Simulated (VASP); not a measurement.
# ScAs (Fm-3m) in VASP: notebook, part 2 of 2

VASP 6.6.1. Earlier steps stand in the parts before.

## (3) Single point, HSE06

Input file POSCAR:

```
ScAs
1.0
    0.0000000000      2.7371433426      2.7371433426
    2.7371433426      0.0000000000      2.7371433426
    2.7371433426      2.7371433426      0.0000000000
Sc As
1 1
Direct
    0.0000000000      0.0000000000      0.0000000000
    0.5000000000      0.5000000000      0.5000000000
```

Input file INCAR.step1:

```
PREC = Accurate
ENCUT = 520
EDIFF = 1E-5
ISMEAR = -1
SIGMA = 0.02
LREAL = F
LASPH = T
NELM = 100
ALGO = Normal
ISIF = 2
LWAVE = T
LCHARG = F
NBANDS = 15
GGA = PE
```

Input file INCAR.step2:

```
PREC = Accurate
ENCUT = 520
EDIFF = 1E-6
ISMEAR = -1
SIGMA = 0.02
LREAL = F
LASPH = T
NELM = 100
ALGO = Normal
ISIF = 2
LWAVE = F
LCHARG = F
GGA = PE
LHFCALC = T
HFSCREEN = 0.2079
PRECFOCK = Normal
NBANDS = 15
ISTART = 1
```

Input file KPOINTS:

```
Automatic mesh
0
Gamma
  4 4 4
```

Potentials or basis: VASP PAW PBE potentials, release 64 (Sc_sv, As).

On the command line:

```bash
$ cat potpaw_PBE.64/Sc_sv/POTCAR potpaw_PBE.64/As/POTCAR > POTCAR
$ cp INCAR.step1 INCAR
$ mpirun -np 1 vasp_std > vasp.out
$ cp INCAR.step2 INCAR
$ mpirun -np 1 vasp_std > vasp.out
```

OUTCAR:

```text
PREC = Accurate
   ENCUT = 520
   EDIFF = 1E-6
   ISMEAR = -1
   LREAL = F
   LASPH = T
   NELM = 100
   ISIF = 2
   GGA = PE
   LHFCALC = T
   HFSCREEN = 0.2079
   PRECFOCK = Normal
   ISTART = 1

 ion  position               nearest neighbor table
   1  0.000  0.000  0.000-   2 2.74   2 2.74   2 2.74   2 2.74   2 2.74   2 2.74
   2  0.500  0.500  0.500-   1 2.74   1 2.74   1 2.74   1 2.74   1 2.74   1 2.74

  LATTYP: Found a face centered cubic cell.
 ALAT       =     5.4742866852

  Lattice vectors:

 A1 = (   0.0000000000,   2.7371433426,   2.7371433426)
 A2 = (   2.7371433426,   0.0000000000,   2.7371433426)
 A3 = (   2.7371433426,   2.7371433426,   0.0000000000)

Analysis of symmetry for initial positions (statically):
=====================================================================
 Subroutine PRICEL returns:
 Original cell was already a primitive cell.

 Routine SETGRP: Setting up the symmetry group for a
 face centered cubic supercell.

 Subroutine GETGRP returns: Found 48 space group operations
 (whereof 48 operations were pure point group operations)
 out of a pool of 48 trial point group operations.

The static configuration has the point symmetry O_h .

Analysis of symmetry for dynamics (positions and initial velocities):
=====================================================================
 Subroutine PRICEL returns:
 Original cell was already a primitive cell.

 Routine SETGRP: Setting up the symmetry group for a
 face centered cubic supercell.

 Subroutine GETGRP returns: Found 48 space group operations
 (whereof 48 operations were pure point group operations)
 out of a pool of 48 trial point group operations.

[... 113 lines left out ...]
   NKREDY  =     1    reduce k-point grid by
   NKREDZ  =     1    reduce k-point grid by
   AEXX    =    0.2500 exact exchange contribution
   HFSCREEN=    0.2079 screening length (either q_TF or 0.3 A-1)
   HFSCREENC=   0.2079 screening length for correlation (either q_TF or 0.3 A-1)
   ENCUTFOCK=  -1.0 apply spherical cutoff to Coloumb kernel
   IVDW    =     0    specifies the selected vdW correction
   LEPSILON=     F    determine dielectric tensor
   LRPA    =     F    only Hartree local field effects (RPA)
 non-spin polarized calculation
  energy-cutoff  :      520.00
  volume of cell :       41.01
 maximum number of plane-waves:      1124
 NGX is ok and might be reduce to    30
  NGX = 24; NGY = 24; NGZ = 24

 number of electron      15.9999997 magnetization

 Free energy of the ion-electron system (eV)
  ---------------------------------------------------
  ext. energy  EPLUGINS =         0.00000000
  ---------------------------------------------------
  free energy    TOTEN  =       -16.20808930 eV

  energy without entropy =      -16.20808930  energy(sigma->0) =      -16.20808930

 E-fermi :   4.9717     XC(G=0):  -8.5917

 val. band max:        4.5615437237   @ k =   0.5000   0.5000   0.0000
 cond. band min:       5.3922240870   @ k =   0.2500   0.2500   0.0000
 fundamental gap:      0.8306803632
 Fermi energy:         4.9717496396

 k-point     1 :       0.0000    0.0000    0.0000
  band No.  band energies     occupation
      1     -49.1740      2.00000
      2     -26.1924      2.00000
      3     -26.1924      2.00000
      4     -26.1924      2.00000
      5      -8.2744      2.00000
      6       5.7010      0.00000
      7       5.7010      0.00000
      8       5.7010      0.00000
      9       6.4396      0.00000
     10       6.4396      0.00000
     11       6.4396      0.00000
     12       6.6874      0.00000
     13       6.6874      0.00000
     14      10.4538      0.00000
[... 113 lines left out ...]
      2     -26.2587      2.00000
      3     -26.2587      2.00000
      4     -26.2291      2.00000
      5      -6.2690      2.00000
      6       1.2120      2.00000
      7       1.2120      2.00000
      8       1.8971      2.00000
      9       7.7859      0.00000
     10       7.7859      0.00000
     11       8.1980      0.00000
     12       8.7540      0.00000
     13       8.8726      0.00000
     14      14.4572      0.00000
     15      14.6484      0.00000

------------------------ aborting loop because EDIFF is reached ----------------------------------------

  FORCE on cell =-STRESS in cart. coord.  units (eV):
  Direction    XX          YY          ZZ          XY          YZ          ZX
  --------------------------------------------------------------------------------------
  -------------------------------------------------------------------------------------
  Total       -0.0974679     -0.0974679     -0.0974679      0.0000000      0.0000000     -0.0000000
  in kB       -3.8075849     -3.8075849     -3.8075849      0.0000000      0.0000000     -0.0000000
  external PRESSURE =      -3.8075849 kB  Pullay stress =       0.0000000 kB

 VOLUME and BASIS-vectors are now :
 -----------------------------------------------------------------------------
  energy-cutoff  :      520.00
  volume of cell :       41.01
      direct lattice vectors                 reciprocal lattice vectors
     0.000000000  2.737143343  2.737143343    -0.182672201  0.182672201  0.182672201
     2.737143343  0.000000000  2.737143343     0.182672201 -0.182672201  0.182672201
     2.737143343  2.737143343  0.000000000     0.182672201  0.182672201 -0.182672201

 POSITION                                       TOTAL-FORCE (eV/Angst)
 -----------------------------------------------------------------------------------
      0.00000      0.00000      0.00000        -0.000000     -0.000000      0.000000
      2.73714      2.73714      2.73714         0.000000      0.000000      0.000000
 -----------------------------------------------------------------------------------
    total drift:                               -0.000002     -0.000002     -0.000004

  FREE ENERGIE OF THE ION-ELECTRON SYSTEM (eV)
  ---------------------------------------------------
  free  energy   TOTEN  =       -16.2080892998 eV

  energy  without entropy=      -16.2080892997  energy(sigma->0) =      -16.20808930
```

OUTCAR.step1:

```text
PREC = Accurate
   ENCUT = 520
   EDIFF = 1E-5
   ISMEAR = -1
   LREAL = F
[... 348 lines left out ...]
      0.00000      0.00000      0.00000         0.000000     -0.000000      0.000000
      2.73714      2.73714      2.73714        -0.000000      0.000000     -0.000000
 -----------------------------------------------------------------------------------
    total drift:                               -0.000000      0.000000      0.000000

  FREE ENERGIE OF THE ION-ELECTRON SYSTEM (eV)
  ---------------------------------------------------
  free  energy   TOTEN  =       -13.6356658123 eV

  energy  without entropy=      -13.6356658070  energy(sigma->0) =      -13.63566581
```

OSZICAR.step1:

```text
N       E                     dE             d eps       ncg     rms          rms(c)
DAV:   1     0.109493424988E+03    0.10949E+03   -0.69443E+03   240   0.105E+03
DAV:   2    -0.105212850731E+02   -0.12001E+03   -0.11376E+03   240   0.322E+02
DAV:   3    -0.153801368616E+02   -0.48589E+01   -0.47596E+01   349   0.628E+01
DAV:   4    -0.155001215978E+02   -0.11998E+00   -0.11961E+00   248   0.986E+00
DAV:   5    -0.155046672186E+02   -0.45456E-02   -0.45454E-02   361   0.197E+00    0.816E+00
DAV:   6    -0.136543850214E+02    0.18503E+01   -0.28915E+00   335   0.239E+01    0.234E+00
DAV:   7    -0.136430091435E+02    0.11376E-01   -0.22853E-01   344   0.331E+00    0.147E+00
DAV:   8    -0.136396286282E+02    0.33805E-02   -0.43397E-02   316   0.243E+00    0.493E-01
DAV:   9    -0.136356942554E+02    0.39344E-02   -0.66361E-03   344   0.134E+00    0.214E-01
DAV:  10    -0.136357831913E+02   -0.88936E-04   -0.34192E-04   352   0.242E-01    0.114E-01
DAV:  11    -0.136356659576E+02    0.11723E-03   -0.25031E-04   351   0.232E-01    0.248E-02
DAV:  12    -0.136356658123E+02    0.14522E-06   -0.10383E-05   157   0.322E-02
   1 F= -.13635666E+02 E0= -.13635666E+02  d E =-.530096E-08
```

Wall time 7.4 min (1 thread of Intel Xeon Platinum 8259CL at 2.50GHz (Skylake/Cascade Lake), shared host); peak memory 0.27 GiB.

Results:

| Quantity | Value |
| --- | --- |
| Free energy | -16.2081 eV |
| Pressure | -0.4 GPa |
| Band gap on the k mesh | none (metal or under the smearing width) |

Levels at points of the mesh, in eV from the Fermi level:
| k point | band 4 | band 5 | band 6 | band 7 | band 8 | band 9 | band 10 | band 11 | band 12 | band 13 |
| --- | --- | --- | --- | --- | --- | --- | --- | --- | --- | --- |
| (0.00, 0.00, 0.00) | -31.16 | -13.25 | 0.73 | 0.73 | 0.73 | 1.47 | 1.47 | 1.47 | 1.72 | 1.72 |
| (0.50, 0.00, 0.00) | -31.17 | -11.33 | -5.79 | -2.48 | -2.48 | 3.28 | 3.28 | 3.72 | 4.40 | 6.97 |
| (0.50, 0.50, 0.00) | -31.20 | -11.47 | -4.59 | -1.48 | -1.48 | -0.41 | 2.51 | 3.78 | 3.78 | 3.93 |

Caveat: the k mesh is coarse (spacing up to 0.50 Å⁻¹), so the values aren't converged, least of all with exact exchange; the PAW data sets were made with another functional, which shifts forces and pressure a little.

## (4) Single point, PBEsol

Input file INCAR:

```
ALGO = Fast
EDIFF = 1E-7
ENCUT = 520
GGA = PS
ISIF = 2
ISMEAR = -1
LASPH = T
LCHARG = F
LREAL = F
LWAVE = F
NBANDS = 15
NELM = 100
PREC = Accurate
SIGMA = 0.02
```

Input file KPOINTS:

```
k-points
0
Gamma
  6 6 6
```

POSCAR is that of step 3.

Potentials or basis: VASP PAW PBE potentials, release 64 (Sc_sv, As).

On the command line:

```bash
$ cat potpaw_PBE.64/Sc_sv/POTCAR potpaw_PBE.64/As/POTCAR > POTCAR
$ mpirun -np 1 vasp_std > vasp.out
```

OUTCAR:

```text
EDIFF = 1E-7
   ENCUT = 520
   GGA = PS
   ISIF = 2
   ISMEAR = -1
   LASPH = T
   LREAL = F
   NELM = 100
   PREC = Accurate

 ion  position               nearest neighbor table
   1  0.000  0.000  0.000-   2 2.74   2 2.74   2 2.74   2 2.74   2 2.74   2 2.74
   2  0.500  0.500  0.500-   1 2.74   1 2.74   1 2.74   1 2.74   1 2.74   1 2.74

  LATTYP: Found a face centered cubic cell.
 ALAT       =     5.4742866852

  Lattice vectors:

 A1 = (   0.0000000000,   2.7371433426,   2.7371433426)
 A2 = (   2.7371433426,   0.0000000000,   2.7371433426)
 A3 = (   2.7371433426,   2.7371433426,   0.0000000000)

Analysis of symmetry for initial positions (statically):
=====================================================================
 Subroutine PRICEL returns:
 Original cell was already a primitive cell.

 Routine SETGRP: Setting up the symmetry group for a
 face centered cubic supercell.

 Subroutine GETGRP returns: Found 48 space group operations
 (whereof 48 operations were pure point group operations)
 out of a pool of 48 trial point group operations.

The static configuration has the point symmetry O_h .

Analysis of symmetry for dynamics (positions and initial velocities):
=====================================================================
 Subroutine PRICEL returns:
 Original cell was already a primitive cell.

 Routine SETGRP: Setting up the symmetry group for a
 face centered cubic supercell.

 Subroutine GETGRP returns: Found 48 space group operations
 (whereof 48 operations were pure point group operations)
 out of a pool of 48 trial point group operations.

The dynamic configuration has the point symmetry O_h .

 Subroutine INISYM returns: Found 48 space group operations
 (whereof 48 operations are pure point group operations),
 and found     1 'primitive' translations

----------------------------------------------------------------------------------------

                                     Primitive cell

  volume of cell :      41.0131
[... 110 lines left out ...]
   LRPA    =     F    only Hartree local field effects (RPA)
 non-spin polarized calculation
 RMM-DIIS sequential band-by-band and
  energy-cutoff  :      520.00
  volume of cell :       41.01
 maximum number of plane-waves:      1125
 NGX is ok and might be reduce to    30
   NGX = 15   NGY = 15   NGZ = 15

 number of electron      15.9999997 magnetization

 Free energy of the ion-electron system (eV)
  ---------------------------------------------------
  ext. energy  EPLUGINS =         0.00000000
  ---------------------------------------------------
  free energy    TOTEN  =       -14.51834302 eV

  energy without entropy =      -14.51642416  energy(sigma->0) =      -14.51738359

 E-fermi :   4.4994     XC(G=0): -10.5052

 val. band max:        4.4736307328   @ k =   0.1667   0.1667   0.0000
 cond. band min:       4.5049415693   @ k =   0.3333   0.3333   0.0000
 fundamental gap:      0.0313108365
 Fermi energy:         4.4994364364

 k-point     1 :       0.0000    0.0000    0.0000
  band No.  band energies     occupation
      1     -44.5992      2.00000
      2     -23.2914      2.00000
      3     -23.2914      2.00000
      4     -23.2914      2.00000
      5      -6.8612      2.00000
      6       5.7081      0.00000
      7       5.7081      0.00000
      8       5.7081      0.00000
      9       5.7293      0.00000
     10       5.7293      0.00000
     11       5.7293      0.00000
     12       6.1851      0.00000
     13       6.1851      0.00000
     14       9.6064      0.00000
[... 257 lines left out ...]
      2     -23.3588      2.00000
      3     -23.3351      2.00000
      4     -23.3244      2.00000
      5      -5.1652      2.00000
      6       1.3539      2.00000
      7       2.3085      2.00000
      8       2.6232      2.00000
      9       6.1104      0.00000
     10       7.4300      0.00000
     11       7.4368      0.00000
     12       7.6587      0.00000
     13       8.0981      0.00000
     14      11.4281      0.00000
     15      13.5833      0.00000

------------------------ aborting loop because EDIFF is reached ----------------------------------------

  FORCE on cell =-STRESS in cart. coord.  units (eV):
  Direction    XX          YY          ZZ          XY          YZ          ZX
  --------------------------------------------------------------------------------------
  -------------------------------------------------------------------------------------
  Total       -0.6714742     -0.6714742     -0.6714742      0.0000000      0.0000000      0.0000000
  in kB      -26.2311494    -26.2311494    -26.2311494      0.0000000      0.0000000      0.0000000
  external PRESSURE =     -26.2311494 kB  Pullay stress =       0.0000000 kB

 VOLUME and BASIS-vectors are now :
 -----------------------------------------------------------------------------
  energy-cutoff  :      520.00
  volume of cell :       41.01
      direct lattice vectors                 reciprocal lattice vectors
     0.000000000  2.737143343  2.737143343    -0.182672201  0.182672201  0.182672201
     2.737143343  0.000000000  2.737143343     0.182672201 -0.182672201  0.182672201
     2.737143343  2.737143343  0.000000000     0.182672201  0.182672201 -0.182672201

 POSITION                                       TOTAL-FORCE (eV/Angst)
 -----------------------------------------------------------------------------------
      0.00000      0.00000      0.00000        -0.000000     -0.000000      0.000000
      2.73714      2.73714      2.73714         0.000000      0.000000     -0.000000
 -----------------------------------------------------------------------------------
    total drift:                               -0.000000      0.000000      0.000000

  FREE ENERGIE OF THE ION-ELECTRON SYSTEM (eV)
  ---------------------------------------------------
  free  energy   TOTEN  =       -14.5183430213 eV

  energy  without entropy=      -14.5164241650  energy(sigma->0) =      -14.51738359
```

stdout:

```text
POSCAR found type information on POSCAR ScAs
 POSCAR found :  2 types and       2 ions
 scaLAPACK will be used
 -----------------------------------------------------------------------------
|                                                                             |
|                                                                             |
|     You enforced a specific xc type in the INCAR file but a different       |
|     I HOPE YOU KNOW WHAT YOU ARE DOING!                                     |
|                                                                             |
 -----------------------------------------------------------------------------

 LDA part: xc-table for (Slater+PW92), standard interpolation
 POSCAR, INCAR and KPOINTS ok, starting setup
 FFT: planning ... GRIDC
 FFT: planning ... GRID_SOFT
 FFT: planning ... GRID
 WAVECAR not read
 entering main loop
```

It took 35 s on 1 thread of Intel Xeon Platinum 8259CL at 2.50GHz (Skylake/Cascade Lake), shared host; peak memory 0.16 GiB.

What came out:

- Free energy: -14.5183 eV
- Pressure: -2.6 GPa
- Band gap on the k mesh: none (metal or under the smearing width)

Caveat: the PAW data sets were made with another functional, which shifts forces and pressure a little.
